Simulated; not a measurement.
**TaCl3F: from a guess to a relaxed structure**

These are results of an electronic-structure code, DFT PBE, scalar-relativistic, plane waves, PAW, not measurements. Cutoff 420 eV, Gaussian smearing, Γ-centred meshes. Cell and atoms relax first on a coarse mesh, the cell is then made exact in the group found at 0.06 to 0.08 Å, and last on a converged mesh; the steps can't lower the symmetry of their start. No spin polarisation.

This trial cell of TaCl3F was written down by chemical analogy (Cm, No. 8). Its size is a guess.

Space group Cm (No. 8). a = 11.263 Å, b = 6.600 Å, c = 7.800 Å, α = 90.00°, β = 131.09°, γ = 90.00°
```csv
atom,site,symmetry,x,y,z
Ta,4b,1,0.0000,0.7800,0.0000
Cl,4b,1,0.7320,0.7650,0.6960
Cl,2a,m,0.5300,0.5000,0.8000
Cl,2a,m,0.9700,0.0000,0.2000
Cl,2a,m,0.4740,0.0000,0.1980
Cl,2a,m,0.0260,0.5000,0.8020
F,4b,1,0.7190,0.2650,0.2480
```

The zero of energy is the elements' standard structures at the same level (Cl₂, F₂ as molecules); no fitted shifts are applied.

Task: Describe the relaxed structure.

Result: The symmetry stays Cm (No. 8). The volume per atom grows by 38.3 %, from 21.8 to 30.2 Å³. The shortest distance goes from 1.89 Å (Ta–F) to 1.88 Å (Ta–F). Conventional cell: a = 13.268 Å, b = 6.774 Å, c = 9.097 Å, β = 132.4°. Ta is surrounded by 1 F at 1.88 Å, 5 Cl at 2.32–2.53 Å and 1 Ta at 2.96 Å; Cl on a site of symmetry 1 is surrounded by 1 Ta at 2.32 Å; Cl on a site of symmetry m is surrounded by 2 Ta at 2.44 Å; Cl on a second site of symmetry m is surrounded by 2 Ta at 2.44 Å; F is surrounded by 1 Ta at 1.88 Å; 2 more sites not described.

```cif
data_structure
_symmetry_space_group_name_H-M 'Cm'
_symmetry_Int_Tables_number 8
_cell_length_a 13.2684
_cell_length_b 6.7736
_cell_length_c 9.0967
_cell_angle_alpha 90.000
_cell_angle_beta 132.355
_cell_angle_gamma 90.000
_cell_volume 604.16
loop_
_atom_site_label
_atom_site_type_symbol
_atom_site_symmetry_multiplicity
_atom_site_Wyckoff_symbol
_atom_site_fract_x
_atom_site_fract_y
_atom_site_fract_z
_atom_site_occupancy
Ta1 Ta 4 b 0.49597 0.28149 0.99493 1
Cl1 Cl 4 b 0.26114 0.25060 0.74824 1
Cl2 Cl 2 a 0.00906 0.00000 0.79529 1
Cl3 Cl 2 a 0.98455 0.00000 0.19637 1
Cl4 Cl 2 a 0.99906 0.50000 0.18090 1
Cl5 Cl 2 a 0.02014 0.50000 0.83758 1
F1 F 4 b 0.68748 0.27829 0.19575 1
```

Task: How does it come out in energy, and is it a metal?

Result:

| Quantity | Value |
| --- | --- |
| Formation energy | −1.803 eV/atom |
| Gap on the 6×6×4 mesh of the 10-atom cell | 1.63 eV |

A negative formation energy is needed for stability but isn't enough: competing phases decide.

The last run used Gaussian smearing of 0.02 eV. No dispersion correction is applied, so the spacing and binding between layers, chains or molecules are poorly described. These runs have no spin–orbit coupling, which can matter for Ta. Kohn–Sham gaps at this level usually fall short of measured ones. A later test with randomly moved atoms came back to the same energy, though modes that don't fit the test's cell weren't probed.

Of two of the runs behind this (PBE cell relaxation; inputs of 10 atoms), the shorter took 62 s of wall time and the longer 1.9 min, on 1 to 4 threads of Arm Neoverse V1. Launch command of the longer: `dft run input.yaml --threads 4 --pin off --max-ram 10240MiB --backend cpu --events-out ev --progress --plain --runs-dir out`. The hosts were shared with other jobs. The program was a development build.
